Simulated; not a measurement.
All numbers below come from an electronic-structure code, DFT PBE, scalar-relativistic, plane waves, PAW. Settings: cutoff 420 eV, Γ-centred meshes spaced at most about 0.3 Å⁻¹ (2π included), Gaussian smearing. No spin polarisation.

Temperature and zero-point effects are left out.

**Question.** Which of these relaxed structures of HfH3F is the lowest in energy?
1.

Space group Cm (No. 8). a = 9.683 Å, b = 3.141 Å, c = 6.986 Å, α = 90.00°, β = 113.29°, γ = 90.00°
```json
{"atom": "Hf", "site": "2a", "symmetry": "m", "x": "0.6025", "y": "0.5000", "z": "0.0540"}
{"atom": "Hf", "site": "2a", "symmetry": "m", "x": "0.9016", "y": "0.0000", "z": "0.4455"}
{"atom": "H", "site": "2a", "symmetry": "m", "x": "0.9919", "y": "0.0000", "z": "0.2346"}
{"atom": "H", "site": "2a", "symmetry": "m", "x": "0.9648", "y": "0.0000", "z": "0.7533"}
{"atom": "H", "site": "2a", "symmetry": "m", "x": "0.6770", "y": "0.0000", "z": "0.2687"}
{"atom": "H", "site": "2a", "symmetry": "m", "x": "0.8069", "y": "0.5000", "z": "0.5232"}
{"atom": "H", "site": "2a", "symmetry": "m", "x": "0.8256", "y": "0.5000", "z": "0.2384"}
{"atom": "H", "site": "2a", "symmetry": "m", "x": "0.9732", "y": "0.5000", "z": "0.0035"}
{"atom": "F", "site": "2a", "symmetry": "m", "x": "0.0600", "y": "0.5000", "z": "0.5387"}
{"atom": "F", "site": "2a", "symmetry": "m", "x": "0.1973", "y": "0.5000", "z": "0.9364"}
```

2.

Space group R3m:H (No. 160). a = 4.250 Å, b = 4.250 Å, c = 7.853 Å, α = 90.00°, β = 90.00°, γ = 120.00°
```tsv
atom	site	symmetry	x	y	z
Hf	3a	3m	0.3333	0.6667	0.6301
H	9b	.m	0.6942	0.8471	0.1562
F	3a	3m	0.3333	0.6667	0.3595
```

3.

Space group Amm2 (No. 38). a = 3.035 Å, b = 5.690 Å, c = 7.388 Å, α = 90.00°, β = 90.00°, γ = 90.00°
```
atom  site  symmetry       x       y       z
  Hf    2a       mm2  0.0000  0.5000  0.5540
   H    2a       mm2  0.0000  0.5000  0.8110
   H    4e       m.. 0.5000  0.1966  0.1378
   F    2b       mm2  0.5000  0.5000  0.3555
```

**Answer.** 1. The next of these, cell 3, lies 299 meV/atom higher. Counting F or H atoms around Hf (for each partner element, those within 1.25 times its shortest distance or 1.15 times the sum of covalent radii, where it is the nearest in units of that sum or under 1.3; a plus sign parts groups by distance over the sum of covalent radii): cell 1 has Hf 9; cell 3 has Hf 7; cell 2 has Hf 4+3. Origin: cell 1, invented, then shaken at random and relaxed again; cell 2 and cell 3, invented. Shaken at random and relaxed again, cell 3 falls into cell 1, 299 meV/atom lower, so it is a saddle point or a shallow minimum.

Weakly bound directions are ill-defined at this level, which has no dispersion term (Amm2), and this can change margins and order among such cells. Spin–orbit coupling, which can matter for Hf, is left out. With hydrogen, zero-point motion can shift such differences by 10 meV/atom or more. Cells without such a test can be saddle points. Some types were kept out of the candidates beforehand, so the set may lack a known form.
